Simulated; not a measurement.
# Energy, volume and coordination in SiSn₂

Computed with DFT PBE, scalar-relativistic, plane waves, PAW. All cells share a 420 eV cutoff and Γ-centred k meshes spaced at most about 0.3 Å⁻¹ (about 0.25 or finer for metals, 2π included). No spin polarisation.

These are static total energies at zero pressure. Rows are sorted by volume; energies count from the lowest form computed. Coordination counts Si atoms around Sn (those within 1.25 times the shortest such distance or 1.15 times the sum of covalent radii; a plus sign parts nearer from farther groups; the shortest distance is added where it is long for a bond; a slash parts the counts of unlike sites). The table shows 7 of 11 forms computed.

```tsv
row	form	source	atoms	coordination	V (Å³/atom)	gap on mesh (eV)	ΔE (meV/atom)
1	P-6m2	invented	6	Sn 3 from 3.0 Å/6 from 3.1 Å/2+12 from 5.3 Å	23.9	0	261
2	2H molybdenite type, P6_3/mmc	invented	6	Sn 3 from 3.0 Å	24.0	0	251
3	P6/mmm	invented	3	Sn 6 from 3.4 Å	24.3	0	350
4	P-3m1	invented	6	Sn 4 from 3.0 Å/1+6 from 4.9 Å	25.2	0	?
5	2H molybdenite type, P6_3/mmc	invented	6	Sn 3	26.6	0	122
6	Fmmm	invented	3	Sn 2	29.2	0	480
7	P-3m1	invented	6	Sn 3/3+3 from 4.5 Å	30.7	0	0
```

The cell of row 4:

```
CELL_PARAMETERS angstrom
3.60982 0.00000 0.00000
-1.80491 3.12620 0.00000
0.00000 0.00000 13.39647
ATOMIC_POSITIONS crystal
Si 0.33333 0.66667 0.45911
Si 0.66667 0.33333 0.54089
Sn 0.33333 0.66667 0.09613
Sn 0.33333 0.66667 0.70238
Sn 0.66667 0.33333 0.29762
Sn 0.66667 0.33333 0.90387
```

Question: Estimate the missing energy, and say where the row ranks.

Answer: 79 meV/atom, which puts it above row 7 and below row 5. Counting Si atoms around Sn, row 4 has Sn 4 from 3.0 Å/1+6 from 4.9 Å and the lowest form (row 7) has Sn 3/3+3 from 4.5 Å.

An observed structure of this formula, if there is one, may be missing.

Weakly bound directions are ill-defined at this level, which has no dispersion term (P6_3/mmc at 26.6 Å³/atom, P6_3/mmc at 24.0 Å³/atom), and this can change margins and order among such cells. The zero gap of Fmmm may come from the functional, which often closes small gaps. Cells relaxed within their symmetry can be saddle points. Some candidate types were left out of the draw beforehand, so a known form may be missing.
